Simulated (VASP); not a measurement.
# KMgF₃, response to an epitaxial strain: which settings are enough?

KMgF₃, Pm-3m (no. 221), 5 atoms in the cell. PBE, relaxations at fixed in-plane lattice; PAW potentials K_sv, Mg, F (PBE set). VASP 6.6.1.

Wanted: D ln c / d ln a, c relaxed at each in-plane lattice within 0.03 d ln c / d ln a; biaxial modulus within 3 %.

D ln c / d ln a, c relaxed at each in-plane lattice: «no result» marks runs set aside, mostly because c didn't follow the strain when the relaxation stopped at once.

The series start from Cutoff ENCUT (eV): 550; k mesh: 4 × 4 × 4; EDIFFG: -0.002; Largest in-plane strain: 0.02. Each series keeps the choices made before it, and each single choice may use up half of a tolerance. Times cover all steps of a run.

## Cutoff ENCUT (eV)

| Cutoff ENCUT (eV) | D ln c / d ln a, c relaxed at each in-plane lattice (d ln c / d ln a) | Biaxial modulus (GPa) |
|---|---|---|
| 350 | -0.370 | 260.4 |
| 400 | -0.472 | 198 |
| 450 | -0.592 | 159.6 |
| 500 | -0.636 | 143 |
| 550 | -0.640 | 139.4 |
| 600 | -0.641 | 140 |
| 700 (reference) | -0.628 | 141.5 |

Chosen: 500, the loosest value from which every tighter one stays within half of the tolerance.

## k mesh

| k mesh | D ln c / d ln a, c relaxed at each in-plane lattice (d ln c / d ln a) | Biaxial modulus (GPa) | Time (s) |
|---|---|---|---|
| 2 × 2 × 2 | -0.621 | 144.4 | 97 |
| 3 × 3 × 3 | -0.633 | 142.6 | 99 |
| 4 × 4 × 4 | -0.636 | 143 | 152 |
| 6 × 6 × 6 | -0.638 | 142.8 | 235 |
| 8 × 8 × 8 (reference) | -0.637 | 142.9 | 375 |

Chosen: 3 × 3 × 3.

## EDIFFG

| EDIFFG | D ln c / d ln a, c relaxed at each in-plane lattice (d ln c / d ln a) | Biaxial modulus (GPa) | Time (s) |
|---|---|---|---|
| -0.05 | no result | no result | 63 |
| -0.02 | -0.596 | 144.1 | 71 |
| -0.01 | -0.597 | 144.1 | 77 |
| -0.005 | -0.617 | 143.3 | 86 |
| -0.002 | -0.633 | 142.6 | 99 |
| -0.0005 (reference) | -0.636 | 142.4 | 112 |

Chosen: -0.002.

## Largest in-plane strain

| Largest in-plane strain | D ln c / d ln a, c relaxed at each in-plane lattice (d ln c / d ln a) | Biaxial modulus (GPa) | Time (s) |
|---|---|---|---|
| 0.03 | -0.637 | 143.9 | 106 |
| 0.02 | -0.633 | 142.6 | 99 |
| 0.01 | -0.625 | 141.2 | 88 |
| 0.005 (reference) | -0.631 | 140.3 | 77 |

Chosen: 0.01.

## All choices together

| Input | D ln c / d ln a, c relaxed at each in-plane lattice (d ln c / d ln a) | Biaxial modulus (GPa) | Time (s) |
|---|---|---|---|
| only the atoms relax, so c stays (naive) | 0.000 | 165.1 | 76 |
| chosen settings | -0.625 | 141.2 | 88 |
| reference settings throughout | -0.630 | 140.5 | 475 |

The tolerance is met.

## The input

INCAR.step1:
```
SYSTEM = KMgF3
ALGO     = Normal         ! electronic algorithm
EDIFF    = 1E-8           ! SCF threshold, eV
EDIFFG   = -0.002         ! ionic threshold
ENCUT    = 500            ! plane-wave cutoff, eV
IBRION   = 2              ! ionic algorithm
ISIF     = 3              ! what is computed and relaxed
ISMEAR   = 0              ! smearing method
KPAR     = 4            
LASPH    = .True.         ! aspherical terms in the spheres
LCHARG   = .False.        ! write CHGCAR
LREAL    = .False.        ! projectors in reciprocal space
LWAVE    = .False.        ! write WAVECAR
NELM     = 100            ! most SCF steps
NSW      = 60             ! ionic steps
POTIM    = 0.5            ! step
PREC     = Accurate       ! precision mode
SIGMA    = 0.05           ! smearing width, eV
```

INCAR.step2, as INCAR.step1 but for:
```
+ LATTICE_CONSTRAINTS = .FALSE. .FALSE. .TRUE.
```

KPOINTS:
```
Automatic mesh
0
Gamma
  3 3 3
  0 0 0
```

POSCAR.step1:
```
KMgF3
1.0
    3.9859000000      0.0000000000      0.0000000000
    0.0000000000      3.9859000000      0.0000000000
    0.0000000000      0.0000000000      3.9859000000
K Mg F
1 1 3
Direct
    0.5000000000      0.5000000000      0.5000000000
    0.0000000000      0.0000000000      0.0000000000
    0.0000000000      0.0000000000      0.5000000000
    0.0000000000      0.5000000000      0.0000000000
    0.5000000000      0.0000000000      0.0000000000
```

POSCAR.step2:
```
KMgF3
1.0
    4.0381546809      0.0000000000      0.0000000000
    0.0000000000      4.0381546809      0.0000000000
    0.0000000000      0.0000000000      4.0381546809
K Mg F
1 1 3
Direct
    0.5000000000      0.5000000000      0.5000000000
    0.0000000000      0.0000000000      0.0000000000
    0.0000000000      0.0000000000      0.5000000000
    0.0000000000      0.5000000000      0.0000000000
    0.5000000000      0.0000000000      0.0000000000
```

POSCAR.step4:
```
KMgF3
1.0
    3.9977731341      0.0000000000      0.0000000000
    0.0000000000      3.9977731341      0.0000000000
    0.0000000000      0.0000000000      4.0381546809
K Mg F
1 1 3
Direct
    0.5000000000      0.5000000000      0.5000000000
    0.0000000000      0.0000000000      0.0000000000
    0.0000000000      0.0000000000      0.5000000000
    0.0000000000      0.5000000000      0.0000000000
    0.5000000000      0.0000000000      0.0000000000
```

POSCAR.step6:
```
KMgF3
1.0
    4.0179639075      0.0000000000      0.0000000000
    0.0000000000      4.0179639075      0.0000000000
    0.0000000000      0.0000000000      4.0381546809
K Mg F
1 1 3
Direct
    0.5000000000      0.5000000000      0.5000000000
    0.0000000000      0.0000000000      0.0000000000
    0.0000000000      0.0000000000      0.5000000000
    0.0000000000      0.5000000000      0.0000000000
    0.5000000000      0.0000000000      0.0000000000
```

POSCAR.step8:
```
KMgF3
1.0
    4.0583454543      0.0000000000      0.0000000000
    0.0000000000      4.0583454543      0.0000000000
    0.0000000000      0.0000000000      4.0381546809
K Mg F
1 1 3
Direct
    0.5000000000      0.5000000000      0.5000000000
    0.0000000000      0.0000000000      0.0000000000
    0.0000000000      0.0000000000      0.5000000000
    0.0000000000      0.5000000000      0.0000000000
    0.5000000000      0.0000000000      0.0000000000
```

POSCAR.step10:
```
KMgF3
1.0
    4.0785362277      0.0000000000      0.0000000000
    0.0000000000      4.0785362277      0.0000000000
    0.0000000000      0.0000000000      4.0381546809
K Mg F
1 1 3
Direct
    0.5000000000      0.5000000000      0.5000000000
    0.0000000000      0.0000000000      0.0000000000
    0.0000000000      0.0000000000      0.5000000000
    0.0000000000      0.5000000000      0.0000000000
    0.5000000000      0.0000000000      0.0000000000
```

Commands (each step's output is kept before the next begins):
```
cat potpaw_PBE.64/K_sv/POTCAR potpaw_PBE.64/Mg/POTCAR potpaw_PBE.64/F/POTCAR > POTCAR
cp INCAR.step1 INCAR
cp POSCAR.step1 POSCAR
mpirun -np 4 vasp_std > vasp.out
# POSCAR: the relaxed cell with a and b scaled by 1
cp INCAR.step2 INCAR
cp POSCAR.step2 POSCAR
mpirun -np 4 vasp_std > vasp.out
cp CONTCAR POSCAR
mpirun -np 4 vasp_std > vasp.out
# POSCAR: the relaxed cell with a and b scaled by 0.99
cp POSCAR.step4 POSCAR
mpirun -np 4 vasp_std > vasp.out
cp CONTCAR POSCAR
mpirun -np 4 vasp_std > vasp.out
# POSCAR: the relaxed cell with a and b scaled by 0.995
cp POSCAR.step6 POSCAR
mpirun -np 4 vasp_std > vasp.out
cp CONTCAR POSCAR
mpirun -np 4 vasp_std > vasp.out
# POSCAR: the relaxed cell with a and b scaled by 1.005
cp POSCAR.step8 POSCAR
mpirun -np 4 vasp_std > vasp.out
cp CONTCAR POSCAR
mpirun -np 4 vasp_std > vasp.out
# POSCAR: the relaxed cell with a and b scaled by 1.01
cp POSCAR.step10 POSCAR
mpirun -np 4 vasp_std > vasp.out
cp CONTCAR POSCAR
mpirun -np 4 vasp_std > vasp.out
```

The chosen input took VASP 6.6.1 88 s on 4 cores (AMD EPYC 7R13 (Zen 3)), a shared host.

## An input that fails: the whole cell relaxes, so the strain is gone

It runs to its end, but against the unchanged starting input it is off by 0.638 d ln c / d ln a in the D ln c / d ln a, c relaxed at each in-plane lattice, 101 % in the biaxial modulus.

Changes against the starting input:
```
(steps 2 and 3 and 4 and 5 and 6 and 7 and 8 and 9 and 10 and 11)
- LATTICE_CONSTRAINTS = .FALSE. .FALSE. .TRUE.
```
